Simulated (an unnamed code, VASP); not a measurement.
MoS2: VASP beside the unnamed code

```xyz
3
Lattice="3.1539 0.0000 0.0000 -1.5770 2.7314 0.0000 0.0000 0.0000 32.0000" Properties=species:S:1:pos:R:3 pbc="T T T"
Mo    0.0000    0.0000   16.0000
S     0.0000    1.8209   17.5675
S     0.0000    1.8209   14.4325
```

The cell was built by a generator and needn't be a form met in nature.

Alike in both runs: functional PBE; dispersion D3(BJ); k mesh 9 × 9 × 1; occupations gaussian, width 0.1 eV; no spin polarisation.

The unnamed code relaxed the structure, and its values are those at the end. VASP's run is a single point on that final structure, the one shown.

```csv
,VASP,unnamed code
version,VASP 6.6.1,unnamed code
potentials or method,"VASP PAW PBE potentials, release 64 (Mo_sv, S)","scalar-relativistic, plane waves, PAW"
plane-wave cutoff (eV),520,420
valence electrons in the cell,26,26
```

VASP gave:

* gap on the k mesh at the Fermi level (eV): 1.78
* least direct gap on the mesh (eV): 1.78
* rms of the force components (eV/Å): 0.006

**Question.** Which values does the unnamed code return?

**Answer.** gap on the k mesh at the Fermi level (eV): 1.78; least direct gap on the mesh (eV): 1.78; rms of the force components (eV/Å): 0.000.

Time and hardware:

|  | VASP | unnamed code |
| --- | --- | --- |
| wall time | not given | 48 s |
| run on | 1 core | 1 thread |
| processor | Intel Xeon Platinum 8259CL (Skylake/Cascade Lake) | Intel Xeon Platinum 8375C (Ice Lake) |
| launch command | `mpirun -np 1 vasp_std > vasp.out` | `dft run input.yaml --threads 1 --pin off --max-ram 3072MiB --backend cpu --events-out ev --progress --plain --runs-dir out` |

Each time is that of a single run on a host shared with other jobs, which can slow it. The unnamed code's time covers its whole relaxation, of 7 steps. The unnamed code was a development build. These times show the scale of the cost.
